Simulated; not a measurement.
Ge, before and after

The guess for Ge was made by a generator: 4-, 6-connected net of one element (P2_1, No. 4). Lengths were set from tabulated atomic sizes, so they are only a guess.

POSCAR.start

```
Ge
1.0
     3.63521    0.00000    0.00000
     0.00000    3.18013    0.00000
    -1.37794    0.00000    5.20792
Ge
4
Direct
  0.25722 0.50000 0.51238
  0.74278 0.00000 0.48762
  0.14156 0.11299 0.88171
  0.85844 0.61299 0.11829
```

Computed with an electronic-structure code, DFT PBE, scalar-relativistic, plane waves, PAW. Cutoff 420 eV, Gaussian smearing, Γ-centred meshes. Cell and atoms relax first on a coarse mesh and then on a finer one. In between, the cell is made exact in the group found at 0.06 Å. In metals the finer mesh still leaves noise of several meV/atom or more. The steps can't lower the symmetry of their start. No spin polarisation.

POSCAR.end

```
Ge
1.0
     2.71083    0.00000    0.00000
     0.00000    2.71083    0.00000
     0.00000    0.00000    2.71083
Ge
1
Direct
  0.50000 0.50000 0.50000
```

The symmetry goes from P2_1 (No. 4) to Pm-3m (No. 221), and the primitive cell from 4 to 1 atom. The end has the simple cubic type. The volume per atom grows by 32.4 %, from 15.1 to 19.9 Å³. The shortest distance goes from 2.27 Å (Ge–Ge) to 2.71 Å (Ge–Ge). The energy falls by about 0.85 eV/atom (the start's value is from the coarse mesh). The end is written in a standard setting, so origin, axes and order of atoms can differ from the start's.

```
Volume per atom                             : 19.92 Å³
Density                                     : 6.05 g/cm³
Energy over the standard state              : +0.24 eV/atom
Gap on the 20×20×20 mesh of the 1-atom cell : 0 eV (a metal)
```

Energies count from the standard state of Ge at the same level. It lies above the standard state, so it could only be metastable.

The last run used Gaussian smearing of 0.10 eV. A later test with randomly moved atoms ended 2 meV/atom lower, in Pnma at a loose tolerance, which is no clear verdict on its stability. In all, the 3 runs took 7.7 min on 1 thread of Arm Neoverse V1, with other jobs on the host.
